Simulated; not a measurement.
These are results of DFT PBE, scalar-relativistic, plane waves, PAW, not measurements. All cells share a 420 eV cutoff and Γ-centred k meshes spaced at most about 0.3 Å⁻¹ (about 0.25 or finer for metals, 2π included). Spin is collinear in cells that carry moments; the others ran without spin or lost their moments.

Each guess is relaxed in cell and atoms at zero pressure, on a coarse mesh first where it starts far from rest and then on a converged one. The steps can't lower the symmetry of the start, but it can rise. Energies are static (0 K, no zero-point motion).

Two unrelaxed guesses for CoGe3Pd:

A. (collinear spin from parallel moments)

```cif
data_structure
_symmetry_space_group_name_H-M 'Pm-3m'
_symmetry_Int_Tables_number 221
_cell_length_a 4.1871
_cell_length_b 4.1871
_cell_length_c 4.1871
_cell_angle_alpha 90.000
_cell_angle_beta 90.000
_cell_angle_gamma 90.000
_cell_volume 73.41
loop_
_atom_site_label
_atom_site_type_symbol
_atom_site_symmetry_multiplicity
_atom_site_Wyckoff_symbol
_atom_site_fract_x
_atom_site_fract_y
_atom_site_fract_z
_atom_site_occupancy
Co1 Co 1 a 0.00000 0.00000 0.00000 1
Ge1 Ge 3 d 0.50000 0.00000 0.00000 1
Pd1 Pd 1 b 0.50000 0.50000 0.50000 1
```

B. (collinear spin from parallel moments)

```cif
data_structure
_symmetry_space_group_name_H-M 'P4/mmm'
_symmetry_Int_Tables_number 123
_cell_length_a 4.6562
_cell_length_b 4.6562
_cell_length_c 4.2276
_cell_angle_alpha 90.000
_cell_angle_beta 90.000
_cell_angle_gamma 90.000
_cell_volume 91.66
loop_
_atom_site_label
_atom_site_type_symbol
_atom_site_symmetry_multiplicity
_atom_site_Wyckoff_symbol
_atom_site_fract_x
_atom_site_fract_y
_atom_site_fract_z
_atom_site_occupancy
Co1 Co 1 b 0.00000 0.00000 0.50000 1
Ge1 Ge 2 f 0.00000 0.50000 0.00000 1
Ge2 Ge 1 d 0.50000 0.50000 0.50000 1
Pd1 Pd 1 a 0.00000 0.00000 0.00000 1
```

Question: Where do they end, and which end is lower?

Answer: A ends lower, by 0.49 eV/atom. A: Pm-3m at 14.7 Å³/atom → Pm-3m (antiperovskite type) at 18.2 Å³/atom; B: P4/mmm at 18.3 Å³/atom → P4/mmm at 21.3 Å³/atom. Counting Ge atoms around Co and Pd (those within 1.25 times the shortest such distance or 1.15 times the sum of covalent radii; the shortest distance is added where it is long for a bond), the end of A has Co 6, Pd 12 from 3.2 Å and the end of B has Co 12 from 3.3 Å, Pd 4. End of A. Conventional cell: a = 4.499 Å. Co is surrounded by 6 Ge at 2.25 Å; Ge has 2 Co at 2.25 Å, 4 Pd at 3.18 Å and 8 Ge at 3.18 Å; around Pd lie 12 Ge at 3.18 Å. End of B. Conventional cell: a = 4.712 Å, c = 4.806 Å. Around Ge on a site of symmetry mmm lie 2 Pd at 2.36 Å, 8 Ge at 3.33–3.37 Å and 4 Co at 3.37 Å; Co is surrounded by 2 Pd at 2.40 Å and 12 Ge at 3.33–3.37 Å; Pd has 4 Ge at 2.36 Å and 2 Co at 2.40 Å; 1 more site not described.

Ends held by symmetry can be saddle points. Even the lowest of the cells shown lies +0.21 eV/atom against the elements. The magnetic state reached may not be the lowest. Some structure types and database cells were kept out of the candidates from the start, so a known form may be missing.
